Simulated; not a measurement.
# Two states of MgCo₂O₄

```yaml
crystal:
  lattice:
    - [0.00000, 4.03736, 4.03736]
    - [4.03736, 0.00000, 4.03736]
    - [4.03736, 4.03736, 0.00000]
  atoms:
    - { symbol: Mg, position: [0.00000, 0.00000, 0.00000] }
    - { symbol: Mg, position: [0.25000, 0.25000, 0.25000] }
    - { symbol: Co, position: [0.62500, 0.62500, 0.62500] }
    - { symbol: Co, position: [0.12500, 0.62500, 0.62500] }
    - { symbol: Co, position: [0.62500, 0.62500, 0.12500] }
    - { symbol: Co, position: [0.62500, 0.12500, 0.62500] }
    - { symbol: O, position: [0.38550, 0.38550, 0.38550] }
    - { symbol: O, position: [0.40650, 0.86450, 0.86450] }
    - { symbol: O, position: [0.38550, 0.38550, 0.84350] }
    - { symbol: O, position: [0.86450, 0.40650, 0.86450] }
    - { symbol: O, position: [0.84350, 0.38550, 0.38550] }
    - { symbol: O, position: [0.86450, 0.86450, 0.86450] }
    - { symbol: O, position: [0.38550, 0.84350, 0.38550] }
    - { symbol: O, position: [0.86450, 0.86450, 0.40650] }
```

The numbers come from plane-wave PAW DFT: PBE, with U_eff = 3.17 eV on Co d (all-electron-ortho-atomic projectors), 420 eV, 5×5×5 Γ-centred k points, fermi-dirac occupations (width 0.0229 eV). Nothing was relaxed.

State A: Co3 up, Co4 down, Co5 up (collinear spin). State B: no moments (no spin polarisation).

Compare the two self-consistent states.

State B is lower by 166.9 meV an atom at zero smearing.

| state | free energy (meV/atom) | largest moment in a small sphere (μB) | net moment (μB/cell) | gap on mesh (eV) | pressure (GPa) | largest force (eV/Å) |
| --- | --- | --- | --- | --- | --- | --- |
| A | 166.8 | 1.78 | 1.90 | metal | 16.9 | 1.26 |
| B | 0.0 | 0.00 | 0.00 | 2.35 | 5.5 | 1.25 |

Origin: a known structure type with other elements, at an estimated volume, so it need not be a known compound. Caveats: no spin polarisation, so a magnetic state may lie lower; another magnetic order, which this cell may not hold, can open a gap; atoms or cell far from equilibrium.

Timing: of two timed runs behind this (inputs of 14 atoms), the shorter took 2.1 min of wall time and the longer 4.6 min, on one thread (processor not recorded). The program was a development build.
